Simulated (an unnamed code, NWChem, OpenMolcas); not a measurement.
## A small benchmark: dipole moment

8 molecules of light elements (H to F); the dipole moment in D, computed less measured. Shapes, held fixed at every level: PBE0-D4/def2-TZVP. No vibrational averaging. Dipoles are compared by magnitude; molecules under 1 D, whose direction can flip, are left out. Programs: unnamed code, NWChem 7.3.0, OpenMolcas 26.06. A level may come from different programs for different species; with the same settings they agree closely. Measured values: NIST CCCBDB.

Levels: A = PBE-D4/def2-TZVPP; B = r2SCAN-D4/def2-TZVPP; C = B3LYP/6-31G* (spherical functions); D = B3LYP-D4/def2-TZVPP.

| molecule | measured | A | B | C | D |
| --- | --- | --- | --- | --- | --- |
| H2O (water) | 1.85 | +0.04 | +0.08 | +0.22 | +0.09 |
| CHF3 (trifluoromethane) | 1.65 | -0.22 | -0.15 | -0.26 | -0.08 |
| C2F3N (cyanotrifluoromethane) | 1.33 | +0.15 | +0.16 | +0.14 | +0.07 |
| C2H2F2 (vinylidene fluoride) | 1.38 | -0.39 | -0.34 | -0.43 | -0.21 |
| CH4O (methanol) | 1.70 | -0.14 | -0.10 | -0.04 | -0.06 |
| C2H5F (SMILES CCF) | 1.96 | -0.21 | -0.13 | -0.26 | -0.09 |
| C2H6O (dimethyl ether) | 1.30 | -0.20 | -0.15 | -0.06 | -0.09 |
| C3H6O (acetone) | 2.88 | -0.02 | +0.09 | -0.09 | +0.11 |

Problem. Which level does best on this set, which worst, and which err to one side?

Solution. 
```json
{"level": "PBE-D4/def2-TZVPP", "kind": "GGA", "mean error": "-0.124", "mean absolute error": "0.171", "worst case": "C2H2F2"}
{"level": "r2SCAN-D4/def2-TZVPP", "kind": "meta-GGA", "mean error": "-0.068", "mean absolute error": "0.150", "worst case": "C2H2F2"}
{"level": "B3LYP/6-31G* (spherical functions)", "kind": "global hybrid", "mean error": "-0.097", "mean absolute error": "0.188", "worst case": "C2H2F2"}
{"level": "B3LYP-D4/def2-TZVPP", "kind": "global hybrid", "mean error": "-0.033", "mean absolute error": "0.100", "worst case": "C2H2F2"}
```

On this set B3LYP-D4/def2-TZVPP has the smallest mean absolute error and B3LYP/6-31G* (spherical functions) the largest. PBE-D4/def2-TZVPP is too low in 6 of 8; B3LYP/6-31G* (spherical functions) is too low in 6 of 8. The levels differ in basis as well as in method. The tabulated value of C2F3N is in doubt (older tables, estimates, or at odds with other calculations) and kept here. Over the 7 molecules whose values aren't doubted the mean absolute errors are A 0.174; B 0.149; C 0.194; D 0.104. The largest two are near a tie. The set is small.

Timing: 72 timed runs behind this, on 1 to 4 threads of various AMD EPYC, Arm Neoverse and Intel Xeon processors (where recorded). Of these: B3LYP-D4/def2-TZVPP single point in the unnamed code (8 runs, 3 to 10 atoms), 0.25 to 4.8 s each on 2 to 4 threads; r2SCAN-D4/def2-TZVPP single point in the unnamed code (8 runs, 3 to 10 atoms), 0.45 to 6 s each on 2 to 4 threads; PBE0-D4/def2-TZVP vibrational analysis in the unnamed code (8 runs, 3 to 10 atoms), 0.8 s to 2.3 min each on 2 to 4 threads. The times give a sense of scale, and aren't a controlled comparison. Some hosts were shared with other jobs. The unnamed code was a development build.
